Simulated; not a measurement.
Structure search for ZrTi₂Si₂

Computed with DFT PBE, scalar-relativistic, plane waves, PAW. Settings: cutoff 420 eV, Γ-centred meshes spaced at most about 0.3 Å⁻¹, and about 0.25 Å⁻¹ or finer for metals (2π included), Gaussian smearing. No spin polarisation.

Energies over the elements count from the elements' standard structures at the same level, with no fitted energy shifts.

These are static total energies at zero pressure. Only the structures computed here compete, so a lower one can exist.

Invented guesses were relaxed alike, and ends that match in structure were merged. ΔE counts from the first row. Coordination counts Si atoms around Ti and Zr (those within 1.25 times the shortest such distance or 1.15 times the sum of covalent radii; a plus sign parts nearer from farther groups; the shortest distance is added where it is long for a bond). The ends were matched against large subsets of the Crystallography Open Database and the Materials Project, so a missing match doesn't prove that a structure is unreported.

| # | reached from | type and space group | atoms | Å³/atom | coordination | ΔE (meV/atom) | gap on mesh (eV) | in databases |
| --- | --- | --- | --- | --- | --- | --- | --- | --- |
| 1 | Ti2SN2 type (P-3m1) | P-3m1 (No. 164) | 5 | 18.6 | Zr 6, Ti 3+1 | 0 | 0.00 | no match |
| 2 | BaP2Pd2 type (P4/mmm) | P4/mmm (No. 123) | 5 | 17.5 | Zr 8 from 3.5 Å, Ti 4 | 244 | 0.00 | no match |
| 3 | random cell | P6/mmm (No. 191) | 5 | 20.7 | Zr 12 from 4.8 Å, Ti 6 | 838 | 0.00 | no match |
| 4 | random cell | P6/mmm (No. 191) | 5 | 23.3 | Zr 2, Ti 6 | 961 | 0.00 | no match |
| 5 | random cell | P6/mmm (No. 191) | 5 | 29.0 | Zr 2, Ti 6 from 3.7 Å | 1509 | 0.00 | no match |

The lowest: Space group P-3m1 (No. 164), trigonal, a = 3.931 Å, c = 6.938 Å. Around Zr lie 6 Si at 2.74 Å and 6 Ti at 3.43 Å; Ti is surrounded by 3 Si at 2.50 Å, 1 Si at 2.83 Å, 3 Ti at 2.89 Å and 3 Zr at 3.43 Å; Si is surrounded by 3 Ti at 2.50 Å, 3 Zr at 2.74 Å and 1 Ti at 2.83 Å. Its energy over the elements is −0.44 eV/atom. It lies below the elements, which doesn't yet make it stable against other compounds or structures. An observed structure of this formula, if there is one, may be missing.

```yaml
crystal:
  lattice:
    - [3.93066, 0.00000, 0.00000]
    - [-1.96533, 3.40405, 0.00000]
    - [0.00000, 0.00000, 6.93771]
  atoms:
    - { symbol: Zr, position: [0.00000, 0.00000, 0.00000] }
    - { symbol: Ti, position: [0.66667, 0.33333, 0.62922] }
    - { symbol: Ti, position: [0.33333, 0.66667, 0.37078] }
    - { symbol: Si, position: [0.66667, 0.33333, 0.22111] }
    - { symbol: Si, position: [0.33333, 0.66667, 0.77889] }
```

The second: Space group P4/mmm (No. 123), tetragonal, a = 3.832 Å, c = 5.946 Å. Around Zr lie 8 Ti at 3.02 Å and 8 Si at 3.54 Å; Ti is surrounded by 4 Si at 2.52 Å, 1 Ti at 2.68 Å, 4 Zr at 3.02 Å and 1 Ti at 3.27 Å; Si has 4 Ti at 2.52 Å and 4 Si at 2.71 Å. Counting Si atoms around Ti and Zr, the first has Zr 6, Ti 3+1 and the second has Zr 8 from 3.5 Å, Ti 4. Shaken at random and relaxed again, row 1 came back. Cells without such a test can be saddle points. Some structure types and database cells were kept out of the candidates from the start, so a known form may be missing.
